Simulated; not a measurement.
Computed with DFT PBE, scalar-relativistic, plane waves, PAW. All cells share a 420 eV cutoff and Γ-centred k meshes spaced about 0.3 Å⁻¹ or finer (0.25 for metals, 2π included). No spin polarisation.

Temperature and zero-point effects are left out.

Two relaxed structures of Mg2Ga2O3:

A.

```
Mg Ga O
1.0
     3.03085   -4.77766    0.00000
     3.03085    4.77766    0.00000
     0.00000    0.00000    2.94683
Mg Ga O
2 2 3
Direct
  0.72410 0.27590 0.50000
  0.27590 0.72410 0.50000
  0.78482 0.78482 0.00000
  0.21518 0.21518 0.00000
  0.00000 0.50000 0.00000
  0.50000 0.00000 0.00000
  0.50000 0.50000 0.50000
```

B.

```
Mg Ga O
1.0
     5.21240   -1.47561    0.00000
     5.21240    1.47561    0.00000
    -2.66033    0.00000    6.96885
Mg Ga O
2 2 3
Cartesian
  5.2141 0.0000 3.1724
  2.5504 0.0000 3.7964
  6.2690 0.0000 6.4948
  1.4955 0.0000 0.4740
  6.5846 0.0000 4.7108
  -1.3302 0.0000 3.4844
  1.1799 0.0000 2.2581
```

Question: Which is lower in energy, and by how much?

Answer: B is lower, by 105 meV/atom. A has space group Cmmm (No. 65), 12.2 Å³/atom and no gap on its mesh; B has space group C2/m (No. 12), 15.3 Å³/atom and no gap. Counting O atoms around Ga and Mg (those within 1.25 times the shortest such distance or 1.15 times the sum of covalent radii; the shortest distance is added where it is long for a bond), A has Mg 5, Ga 4 from 2.3 Å and B has Mg 5, Ga 1. The lower one is the more open, so pressure narrows the difference. In A, Mg has 5 O at 2.13–2.14 Å; around Ga lie 4 O at 2.27–2.40 Å and 1 Ga at 2.61 Å; around O on a site of symmetry 2/m lie 4 Mg at 2.13 Å and 2 Ga at 2.40 Å; 1 more site not described. In B, Mg is surrounded by 5 O at 2.01–2.10 Å; Ga is surrounded by 1 O at 1.81 Å; around O on a site of symmetry m lie 1 Ga at 1.81 Å and 3 Mg at 2.06–2.10 Å; 1 more site not described. Both come from trial cells of a structure search, whose lowest cell (C2/m, 12.5 Å³/atom) lies 84 meV/atom below the lower of the two.

Trial moments fell under 0.15 μB along the way in Cmmm and C2/m; another start might hold them. Cells relaxed within their symmetry can be saddle points. Some structure types and database cells were kept out of the candidates from the start, so a known form may be missing.

Wall-clock times, where recorded: PBE single point (3 runs, 7 atoms), 9.2 to 23 s each on one thread; PBE cell relaxation (3 runs, 7 to 21 atoms), 61 s to 6.2 min each on 1 to 4 threads. They ran on Intel Xeon 6975P-C (Granite Rapids). Launch command of the longest: `dft run input.yaml --threads 4 --pin off --max-ram 10240MiB --backend cpu --events-out ev --progress --plain --runs-dir out`. This isn't a like-for-like benchmark. The hosts were shared, and the program was a development build.
